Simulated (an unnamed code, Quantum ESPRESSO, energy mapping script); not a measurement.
## MnS (Rambergite): J from the energies of magnetic orders

Wanted: the magnetic order of MnS (Rambergite), its couplings and an estimate of its ordering temperature, by PBE+U (4.32 eV), QE, GBRV.

Calculated with Quantum ESPRESSO 7.5; PBE with U = 4.32 eV on Mn d, ortho-atomic projectors, occupation width 0.25 eV; plane waves, U on orthogonalised atomic orbitals unless named otherwise, collinear spin, no spin–orbit coupling.

The database entry behind the starting cell differs from later determinations by our own check (about 0.3 % short against later determinations), so it need not match the best structure at ambient conditions.

### 1. Set-up

It takes space group P6_3mc (No. 186, hexagonal). Conventional cell: a = 3.976 Å, b = 3.976 Å, c = 6.432 Å, α = 90.00°, β = 90.00°, γ = 120.00°. Nearest to Mn lie 4 S at 2.41 to 2.48 Å. Nearest to S lie 4 Mn at 2.41 to 2.48 Å. Farther neighbours and most contacts between anions are not listed.

The U corrects the self-interaction that lets semilocal functionals spread d and f electrons too far. Its value here is typed, not computed. These runs use Quantum ESPRESSO. Settings are also changed on purpose: occupation width 0.25 eV.

### 2. Parallel start in cell A (4 atoms)

Each cell gets its own parallel run on the same mesh, so that most of the mesh error cancels in the differences.

The potential files are GBRV's for PBE; pw.x takes the functional from them.

Input file pw.in:

```
&control
  calculation = 'scf'
  prefix = 'pw'
  outdir = './tmp/'
  pseudo_dir = './pseudo/'
  verbosity = 'low'
/
&system
  ibrav = 0
  nat = 4
  ntyp = 2
  ecutwfc = 45
  ecutrho = 360
  nbnd = 38
  occupations = 'smearing'
  smearing = 'fd'
  degauss = 0.0183747
  nspin = 2
  starting_magnetization(1) = 0.3000
/
&electrons
  conv_thr = 1.0e-08
  electron_maxstep = 120
  mixing_beta = 0.3
  mixing_mode = 'plain'
/
ATOMIC_SPECIES
  Mn 54.9380 Mn.upf
  S 32.0600 S.upf
CELL_PARAMETERS angstrom
  3.97600000 0.00000000 0.00000000
  -1.98800000 3.44331700 0.00000000
  0.00000000 0.00000000 6.43200000
ATOMIC_POSITIONS crystal
  Mn 0.33333333 0.66666667 0.00000000
  Mn 0.66666667 0.33333333 0.50000000
  S 0.33333333 0.66666667 0.38500000
  S 0.66666667 0.33333333 0.88500000
K_POINTS automatic
  7 7 4 0 0 0
HUBBARD {ortho-atomic}
U Mn-3d 4.32
```

Launch:

```console
OMP_NUM_THREADS=1 mpirun -n 4 pw.x -nk 4 -in pw.in > pw.out
```

Log:

```text
Program PWSCF v.7.5 starts
[...]
unit-cell volume          =     594.2457 (a.u.)^3
     number of atoms/cell      =            4
[...]
number of electrons       =        42.00
     number of Kohn-Sham states=           38
     kinetic-energy cutoff     =      45.0000  Ry
     charge density cutoff     =     360.0000  Ry
     scf convergence threshold =      1.0E-08
[...]
Exchange-correlation=  SLA  PW   PBX  PBC
[...]
Hubbard projectors: ortho-atomic
     Hubbard parameters of DFT+U (Dudarev formulation) in eV:
[...]
atomic species   magnetization
[...]
12 Sym. Ops. (no inversion) found ( 6 have fractional translation)
[...]
number of k points=    24  Fermi-Dirac smearing, width (Ry)=  0.0184
[...]
Number of occupied Hubbard levels =   10.0000
     Atomic wfc used for Hubbard projectors are orthogonalized
[...]
iteration #  1     ecut=    45.00 Ry     beta= 0.30
[...]
Number of occupied Hubbard levels =    9.9409
     total energy              =    -470.45300037 Ry
     estimated scf accuracy    <       1.03241278 Ry
     total magnetization       =     9.99 Bohr mag/cell
     absolute magnetization    =     9.99 Bohr mag/cell
     iteration #  2     ecut=    45.00 Ry     beta= 0.30
[...]
total energy              =    -470.63248244 Ry
     estimated scf accuracy    <       0.04892001 Ry
     total magnetization       =     9.99 Bohr mag/cell
     absolute magnetization    =     9.99 Bohr mag/cell
     iteration #  3     ecut=    45.00 Ry     beta= 0.30
[...]
total energy              =    -470.64894909 Ry
     estimated scf accuracy    <       0.01971397 Ry
     total magnetization       =     9.99 Bohr mag/cell
     absolute magnetization    =     9.99 Bohr mag/cell
     iteration #  4     ecut=    45.00 Ry     beta= 0.30
[...]
total energy              =    -470.65016177 Ry
     estimated scf accuracy    <       0.00224292 Ry
     total magnetization       =     9.99 Bohr mag/cell
     absolute magnetization    =     9.99 Bohr mag/cell
     iteration #  5     ecut=    45.00 Ry     beta= 0.30
[...]
total energy              =    -470.65068291 Ry
     estimated scf accuracy    <       0.00011335 Ry
     total magnetization       =     9.99 Bohr mag/cell
     absolute magnetization    =     9.99 Bohr mag/cell
     iteration #  6     ecut=    45.00 Ry     beta= 0.30
[...]
total energy              =    -470.65070457 Ry
     estimated scf accuracy    <       0.00003211 Ry
     total magnetization       =     9.99 Bohr mag/cell
     absolute magnetization    =     9.99 Bohr mag/cell
     iteration #  7     ecut=    45.00 Ry     beta= 0.30
[...]
total energy              =    -470.65071705 Ry
     estimated scf accuracy    <       0.00004617 Ry
     total magnetization       =     9.99 Bohr mag/cell
     absolute magnetization    =     9.99 Bohr mag/cell
     iteration #  8     ecut=    45.00 Ry     beta= 0.30
[...]
total energy              =    -470.65072738 Ry
     estimated scf accuracy    <       0.00000030 Ry
     total magnetization       =     9.99 Bohr mag/cell
     absolute magnetization    =     9.99 Bohr mag/cell
     iteration #  9     ecut=    45.00 Ry     beta= 0.30
[...]
total energy              =    -470.65072776 Ry
     estimated scf accuracy    <       0.00000008 Ry
     total magnetization       =     9.99 Bohr mag/cell
     absolute magnetization    =     9.99 Bohr mag/cell
     iteration # 10     ecut=    45.00 Ry     beta= 0.30
[...]
Magnetic moment per site  (integrated on atomic sphere of radius R)
     atom   1 (R=0.250)  charge= 12.8791  magn=  4.3628
     atom   2 (R=0.250)  charge= 12.8791  magn=  4.3628
     atom   3 (R=0.250)  charge=  4.2157  magn=  0.0422
     atom   4 (R=0.250)  charge=  4.2157  magn=  0.0422
     End of self-consistent calculation
     =================== HUBBARD OCCUPATIONS ===================
     ------------------------ ATOM    1 ------------------------
     Tr[ns(  1)] (up, down, total) =   4.95900  0.25394  5.21294
     Atomic magnetic moment for atom   1 =   4.70505
     SPIN  1
     eigenvalues:
       0.989  0.989  0.990  0.996  0.996
     eigenvectors (columns):
      -0.000 -0.000  1.000 -0.000 -0.000
      -0.181 -0.495 -0.000 -0.800  0.287
      -0.495  0.181 -0.000 -0.287 -0.800
       0.798 -0.292  0.000 -0.178 -0.496
       0.292  0.798  0.000 -0.496  0.178
     occupation matrix ns (before diag.):
       0.990  0.000  0.000  0.000  0.000
       0.000  0.994  0.000 -0.000  0.003
       0.000  0.000  0.994  0.003  0.000
       0.000 -0.000  0.003  0.991 -0.000
[...]
SPIN  2
     eigenvalues:
[...]
eigenvectors (columns):
[...]
occupation matrix ns (before diag.):
[...]
------------------------ ATOM    2 ------------------------
     Tr[ns(  2)] (up, down, total) =   4.95900  0.25394  5.21294
     Atomic magnetic moment for atom   2 =   4.70505
     SPIN  1
     eigenvalues:
[...]
eigenvectors (columns):
[...]
occupation matrix ns (before diag.):
[...]
SPIN  2
     eigenvalues:
[...]
eigenvectors (columns):
[...]
occupation matrix ns (before diag.):
       0.070  0.000  0.000  0.000  0.000
       0.000  0.035  0.000 -0.000  0.021
       0.000  0.000  0.035  0.021  0.000
       0.000 -0.000  0.021  0.057 -0.000
       0.000  0.021  0.000 -0.000  0.057
     Number of occupied Hubbard levels =   10.4259
 ------ SPIN UP ------------
          k = 0.0000 0.0000 0.0000 (  2989 PWs)   bands (ev):
   -75.0485 -75.0484 -43.7854 -43.7822 -43.7718 -43.7718 -43.7712 -43.7712
    -6.2970  -5.6991   0.8601   0.8601   0.9422   0.9802   0.9802   1.6962
     1.6962   1.7060   1.9232   1.9232   2.4489   6.1698   6.1698   6.9504
     7.0994   7.0994   8.5241  10.0248  13.1150  13.1150  13.5261  14.2693
    14.2693  14.7277  16.4148  16.4148  17.3372  18.0789
          k = 0.0000 0.0000 0.1545 (  3002 PWs)   bands (ev):
   -75.0485 -75.0484 -43.7849 -43.7827 -43.7717 -43.7717 -43.7713 -43.7713
    -6.2118  -5.7882   0.8678   0.8678   0.9189   0.9526   0.9526   1.2412
     1.7399   1.7399   1.9007   1.9007   3.3308   6.0809   6.2976   6.2976
     6.9545   6.9545   9.3534  10.0916  13.0474  13.1643  13.1643  13.9397
    13.9397  14.0716  16.9392  16.9392  17.6625  18.6273
          k = 0.0000 0.0000-0.3091 (  3002 PWs)   bands (ev):
   -75.0484 -75.0484 -43.7838 -43.7838 -43.7715 -43.7715 -43.7715 -43.7715
    -6.0022  -6.0022   0.9005   0.9005   0.9005   0.9005   0.9493   0.9493
[...]
13.4330  13.4330  18.1985  18.1985  18.4238  18.4244
          k = 0.0000 0.1650 0.0000 (  2996 PWs)   bands (ev):
[...]
14.4105  14.7686  15.5399  16.1048  18.4765  18.7148
          k = 0.0000 0.1650 0.1545 (  3016 PWs)   bands (ev):
[...]
14.4242  14.5231  16.2803  16.6399  18.7630  19.0594
          k = 0.0000 0.1650-0.3091 (  3032 PWs)   bands (ev):
[...]
13.8800  13.8800  17.6003  17.6003  17.9178  17.9178
          k = 0.0000 0.3299 0.0000 (  3020 PWs)   bands (ev):
[...]
14.8716  15.6125  15.9699  16.6971  18.4083  19.2736
          k = 0.0000 0.3299 0.1545 (  3038 PWs)   bands (ev):
[...]
14.7720  15.5732  16.0024  16.9749  18.5154  19.1429
          k = 0.0000 0.3299-0.3091 (  3016 PWs)   bands (ev):
[...]
14.7779  14.7779  17.1763  17.1763  17.8758  17.8758
          k = 0.0000 0.4949 0.0000 (  3046 PWs)   bands (ev):
[...]
15.2590  16.8928  17.6526  18.4088  18.4718  19.2152
          k = 0.0000 0.4949 0.1545 (  3025 PWs)   bands (ev):
[...]
k = 0.0000 0.4949-0.3091 (  3034 PWs)   bands (ev):
[...]
k = 0.1429 0.2474 0.0000 (  3024 PWs)   bands (ev):
[...]
k = 0.1429 0.2474 0.1545 (  3032 PWs)   bands (ev):
[...]
k = 0.1429 0.2474-0.3091 (  3028 PWs)   bands (ev):
[...]
k = 0.1429 0.4124-0.3091 (  3040 PWs)   bands (ev):
[...]
k = 0.1429 0.5774-0.3091 (  3038 PWs)   bands (ev):
[...]
k = 0.2857 0.4949-0.3091 (  3034 PWs)   bands (ev):
[...]
------ SPIN DOWN ----------
[...]
k = 0.0000 0.0000-0.3091 (  3002 PWs)   bands (ev):
[...]
k = 0.0000 0.1650-0.3091 (  3032 PWs)   bands (ev):
[...]
k = 0.0000 0.3299-0.3091 (  3016 PWs)   bands (ev):
[...]
k = 0.0000 0.4949-0.3091 (  3034 PWs)   bands (ev):
[...]
k = 0.1429 0.2474-0.3091 (  3028 PWs)   bands (ev):
[...]
k = 0.1429 0.4124 0.1545 (  3040 PWs)   bands (ev):
[...]
k = 0.1429 0.4124-0.3091 (  3040 PWs)   bands (ev):
[...]
k = 0.1429 0.5774 0.0000 (  3020 PWs)   bands (ev):
[...]
k = 0.1429 0.5774 0.1545 (  3038 PWs)   bands (ev):
[...]
16.3265  17.2418  18.1519  19.2644  19.7365  19.7485
          k = 0.1429 0.5774-0.3091 (  3038 PWs)   bands (ev):
[...]
16.6177  16.6177  18.6269  18.6269  19.9649  19.9649
          k = 0.2857 0.4949 0.0000 (  3036 PWs)   bands (ev):
[...]
16.3166  17.4769  17.8265  18.3956  18.7106  19.7821
          k = 0.2857 0.4949 0.1545 (  3031 PWs)   bands (ev):
[...]
10.9523  11.0498  13.2149  13.3547  14.0372  14.5728  14.7736  15.2768
    16.3929  17.0256  18.0901  18.3324  19.2821  19.5904
          k = 0.2857 0.4949-0.3091 (  3034 PWs)   bands (ev):
   -69.9108 -69.9108 -38.7556 -38.7556 -38.7503 -38.7503 -38.7494 -38.7494
    -5.2268  -5.2268   2.7045   2.7045   3.5642   3.5642   4.6531   4.6531
     9.2531   9.2531   9.9026   9.9026  10.4218  10.4218  10.5280  10.5280
    10.9430  10.9430  13.1986  13.1986  14.2140  14.2140  14.8227  14.8227
    16.3895  16.3895  18.3809  18.3809  20.0228  20.0229
     the Fermi energy is     7.7949 ev
!    total energy              =    -470.65072793 Ry
     estimated scf accuracy    <          1.5E-09 Ry
     smearing contrib. (-TS)   =      -0.00137288 Ry
     internal energy E=F+TS    =    -470.64935505 Ry
     The total energy is F=E-TS. E is the sum of the following terms:
     one-electron contribution =    -316.50058743 Ry
     hartree contribution      =     169.08962309 Ry
     xc contribution           =     -70.45277502 Ry
     ewald contribution        =    -252.87415771 Ry
     Hubbard energy            =       0.08854202 Ry
     total magnetization       =     9.99 Bohr mag/cell
     absolute magnetization    =     9.99 Bohr mag/cell
     convergence has been achieved in  10 iterations
=------------------------------------------------------------------------------=
   JOB DONE.
=------------------------------------------------------------------------------=
```

Wall time 36 s (4 MPI ranks of Arm Neoverse V1, shared host); peak memory 0.58 GiB; 2.4 min of CPU time.

The run ends ferromagnetic.

(Part 1 of 2 ends here.)

[Logs and program files are shortened in this print: banners, set-up blocks, solver, clock and traceback lines can be left out without a mark of their own.]

[Logs are printed without paths, hosts, clocks, repeated set-up lines and the standing remarks that a program may print on its own settings, such as how far it seeks lower states.]

[Hosts, paths, dates, database ids (printed as entryN), source tags and the programs' standing remarks are cut or masked in the printed files.]

[Where a cell is said to come from a database of computed structures, the database is the Materials Project.]
